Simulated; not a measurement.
Computed with DFT PBE, scalar-relativistic, plane waves, PAW. Settings: cutoff 420 eV, Γ-centred meshes spaced at most about 0.3 Å⁻¹, and about 0.25 Å⁻¹ or finer for metals (2π included), Gaussian smearing. No spin polarisation.

Each guess is relaxed in cell and atoms at zero pressure, on a coarse mesh first where it starts far from rest and then on a converged one. The steps can't lower the symmetry of the start, but it can rise. Energies are static (0 K, no zero-point motion).

Two unrelaxed guesses for GaB₂As₃:

Guess 1.

```cif
data_structure
_symmetry_space_group_name_H-M 'P-3m1'
_symmetry_Int_Tables_number 164
_cell_length_a 4.4245
_cell_length_b 4.4245
_cell_length_c 6.9745
_cell_angle_alpha 90.000
_cell_angle_beta 90.000
_cell_angle_gamma 120.000
_cell_volume 118.24
loop_
_atom_site_label
_atom_site_type_symbol
_atom_site_symmetry_multiplicity
_atom_site_Wyckoff_symbol
_atom_site_fract_x
_atom_site_fract_y
_atom_site_fract_z
_atom_site_occupancy
Ga1 Ga 1 a 0.00000 0.00000 0.00000 1
B1 B 2 d 0.66667 0.33333 0.24834 1
As1 As 1 b 0.00000 0.00000 0.50000 1
As2 As 2 d 0.66667 0.33333 0.64932 1
```

Guess 2.

```cif
data_structure
_symmetry_space_group_name_H-M 'I-4m2'
_symmetry_Int_Tables_number 119
_cell_length_a 3.6786
_cell_length_b 3.6786
_cell_length_c 15.6069
_cell_angle_alpha 90.000
_cell_angle_beta 90.000
_cell_angle_gamma 90.000
_cell_volume 211.19
loop_
_atom_site_label
_atom_site_type_symbol
_atom_site_symmetry_multiplicity
_atom_site_Wyckoff_symbol
_atom_site_fract_x
_atom_site_fract_y
_atom_site_fract_z
_atom_site_occupancy
Ga1 Ga 2 a 0.00000 0.00000 0.00000 1
B1 B 4 e 0.50000 0.50000 0.16667 1
As1 As 4 f 0.00000 0.50000 0.08333 1
As2 As 2 d 0.50000 0.00000 0.25000 1
```

Question: Which guess leads to the lower structure, and by how much?

Answer: Guess 2 ends lower, by 0.93 eV/atom. Guess 1: P-3m1 at 19.7 Å³/atom → P-3m1 at 16.7 Å³/atom; Guess 2: I-4m2 at 17.6 Å³/atom → I-4m2 at 16.8 Å³/atom. Counting As atoms around B and Ga (those within 1.25 times the shortest such distance or 1.15 times the sum of covalent radii, 1.27 where that leaves under three; a plus sign parts nearer from farther groups; the shortest distance is added where it exceeds 1.18 times the sum of covalent radii), the end of guess 1 has Ga 8 from 3.1 Å, B 1+6 and the end of guess 2 has Ga 4, B 4. End of guess 1. Conventional cell: a = 4.298 Å, c = 6.258 Å. Ga has 8 As at 3.07–3.13 Å and 6 B at 3.38 Å; B has 1 As at 2.16 Å, 6 As at 2.53–2.62 Å, 3 B at 3.00 Å and 3 Ga at 3.38 Å; around As on a site of symmetry -3m lie 6 B at 2.62 Å, 6 As at 2.81 Å and 2 Ga at 3.13 Å; 1 more site not described. End of guess 2. Conventional cell: a = 3.583 Å, c = 15.706 Å. Ga has 4 As at 2.40 Å; B has 4 As at 2.13–2.14 Å; As on a site of symmetry 2mm is surrounded by 2 B at 2.13 Å and 2 Ga at 2.40 Å; 1 more site not described.

Ends held by symmetry can be saddle points. Neither end is the lowest form computed: that has Ga and B ordered on wurtzite sites, space group Cmc2_1 (No. 36) and lies 62 meV/atom below the better end. Some candidate types were left out of the draw beforehand, so a known form may be missing.
